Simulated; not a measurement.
Equation of state of palladium, bcc

The calculation used an electronic-structure code, DFT, LDA (PW92), plane waves (420 eV) with PAW, scalar-relativistic. (PAW data from PBE, frozen cores regenerated.)

The cell is scaled uniformly from the relaxed one, with fractional coordinates and shape fixed. Energies are extrapolated to zero smearing, pressures are those at the given smearing. Magnetic state: non-magnetic.

| V (Å³/atom) | E − E₀ (meV/atom) | P (GPa) |
| --- | --- | --- |
| 12.531 | 188.5 | 40.19 |
| 13.101 | 76.9 | 23.45 |
| 13.670 | 17.9 | 10.42 |
| 14.240 | 0.0 | 0.27 |
| 14.809 | 13.9 | -7.60 |
| 15.379 | 52.6 | -13.68 |
| 15.949 | 110.2 | -18.33 |

(1) Fit a third-order Birch-Murnaghan equation.

## Answers

(1) V₀ = 14.25 Å³/atom, B₀ = 222 GPa, B₀′ = 5.3.

Cost: 7 timed runs behind this (inputs of 2 atoms) needed 2.1 to 3.7 s of wall time each (median 2.8 s), on 2 threads (processor not recorded). The program was a development build.
